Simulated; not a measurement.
# k/cubic_perovskite: the band gap up the ladder of functionals

An exercise on one series of results from a longer session: the logs are not shown, and one member is left open.

The runs shown are made with an electronic-structure code. PAW datasets, plane waves. Spin-unpolarised throughout. Whether this structure exists isn't addressed.

## The structure to begin with

The cell was relaxed beforehand with r2SCAN.

It is cubic, Pm-3m (No. 221); a = 3.852 Å in the conventional setting, 11.43 Å³ an atom. Around Ca lie 12 O at 2.72 Å; around Ti lie 6 O at 1.93 Å; around O lie 2 Ti at 1.93 Å and 4 Ca at 2.72 Å.

Coordinates:

```xyz
5
Lattice="3.8520 0.0000 0.0000 0.0000 3.8520 0.0000 0.0000 0.0000 3.8520" Properties=species:S:1:pos:R:3 pbc="T T T"
Ca    0.0000    0.0000    0.0000
Ti    1.9260    1.9260    1.9260
O     1.9260    0.0000    1.9260
O     1.9260    1.9260    0.0000
O     0.0000    1.9260    1.9260
```

The first run:

Contents of input.yaml:

```yaml
crystal:
  lattice:
    - [3.852019307, 0.0, 0.0]
    - [0.0, 3.852019307, 0.0]
    - [0.0, 0.0, 3.852019307]
  atoms:
    - { symbol: Ca, position: [0.0, 0.0, 0.0] }
    - { symbol: Ti, position: [0.5, 0.5, 0.5] }
    - { symbol: O, position: [0.5, 0.0, 0.5] }
    - { symbol: O, position: [0.5, 0.5, 0.0] }
    - { symbol: O, position: [0.0, 0.5, 0.5] }
kpoints:
  mp_grid: { grid: [6, 6, 6] }
  band_path:
    path:
      - [[0.0, 0.0, 0.0], [-2.597070889108e-51, 0.5, 8.332988453063e-36], [0.5, 0.5, 6.666390762451e-35], [0.0, 0.0, 0.0], [0.5, 0.5, 0.5], [-2.597070889108e-51, 0.5, 8.332988453063e-36]]
      - [[0.5, 0.5, 0.5], [0.5, 0.5, 6.666390762451e-35]]
    npoints: 10
hamiltonian:
  xc: pbe
scf:
  occupations: { method: fermi_dirac, width: 0.02 }
  n_extra_bands: 5
output:
  forces: true
  stress: true
  eigenvalues: true
```

On the command line:

```console
$ dft run input.yaml --threads 2 --pin off --max-ram 20275MiB --backend cpu --events-out ev --progress --plain --runs-dir out
```

Among the steps run: PBE band path; r2SCAN at the same geometry; HSE06; PBE0 at the same geometry.

One of the session's tables, all rows but one given; the rest of the session is left out.

```
 level  gap (eV)
   PBE      1.93
r2SCAN      2.32
 HSE06      3.39
  PBE0         ?
```

Estimate the missing values for PBE0.

The run gave: gap (eV): 4.14. In the column «gap (eV)» it is the highest.

Meshes: PBE 6×6×6, r2SCAN 6×6×6, HSE06 4×4×4, PBE0 4×4×4

Against HSE06, PBE is short by 1.46 eV, at 57 % of it, and r2SCAN 68 %. PBE0 lies 0.75 eV above HSE06, which differs from it by screening the long-range exchange.

Caveats from the session: Warnings in the runs' records: stress exchange threshold loose, stress scf threshold loose.

Wall times with 5 atoms in the input: PBE band structure, 1.5 s on 2 threads; r2SCAN single point, 2.1 s on 2 threads; PBE0 single point, 12 s on one NVIDIA H100 GPU, with 2 threads; HSE06 single point, 15 s on one NVIDIA H100 GPU, with 2 threads. They ran on 2 threads of AMD EPYC 7R13 (Zen 3), plus one NVIDIA H100 GPU for 2 of the runs. The times give a sense of scale, and aren't a controlled comparison. The hosts were shared with other jobs. The program was a development build.
